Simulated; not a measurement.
# SCF questions for SrI₂

The cell (3 atoms) is SrI₂ as a generated cell with substituted elements and displaced atoms (not relaxed).

```yaml
crystal:
  lattice:
    - [4.80776, -0.04881, -0.01181]
    - [-2.44615, 4.05259, -0.09461]
    - [-0.01349, -0.13259, 5.61020]
  atoms:
    - { symbol: I, position: [0.32980, 0.64907, 0.52380] }
    - { symbol: I, position: [0.71056, 0.33287, 0.47595] }
    - { symbol: Sr, position: [0.01883, 0.00795, 0.00801] }
```

Atoms are numbered from 1 in the order listed.

Method: DFT, PBE, PAW, plane waves, scalar-relativistic.

| Item | Value |
| --- | --- |
| Plane-wave cutoff | 420 eV |
| k-point mesh | 5×5×4 (Γ-centred) |
| Occupations | Fermi–Dirac smearing, 0.1 eV |
| Spin | off |

The starting density is a sum of atomic densities corrected by a trained network, so it is already close to self-consistency.

Default run: converged in 8 iterations, with no gap on the k-mesh. The search for lower states is off, and runs that name a mixer don't switch to direct minimisation.

(1) What happens with mesh with a zero?

(2) Outcome with Anderson, β 3.0, history 8 (limit 100 iterations)?

(3) What happens with Fermi–Dirac width 0.001 eV, no switch to direct minimisation (limit 100 iterations)?

(4) Outcome with cold smearing, width 0.05 eV (limit 100 iterations)?

(5) Rank these settings by the iterations they needed, fewest first.
A. direct minimisation
B. iteration limit 15
C. Anderson, β 0.02, history 12, no preconditioner

## Answers

(1) Input refused. invalid value for `kpoints.mp_grid.grid`: each dimension must be in 1..=255

(2) Input refused. invalid value for `scf.mixing.beta`: must be finite and in (0, 1]; got 3

(3) Converged in 10 iterations: free energy shifted by +11.7 meV/atom, zero-width estimate shifted by +0.4 meV/atom, forces change by up to 0.104 eV/Å.

(4) Converged in 8 iterations: free energy shifted by +11.6 meV/atom, zero-width estimate shifted by +0.3 meV/atom, forces change by up to 0.103 eV/Å.

(5) A (6), B (8), C (14).
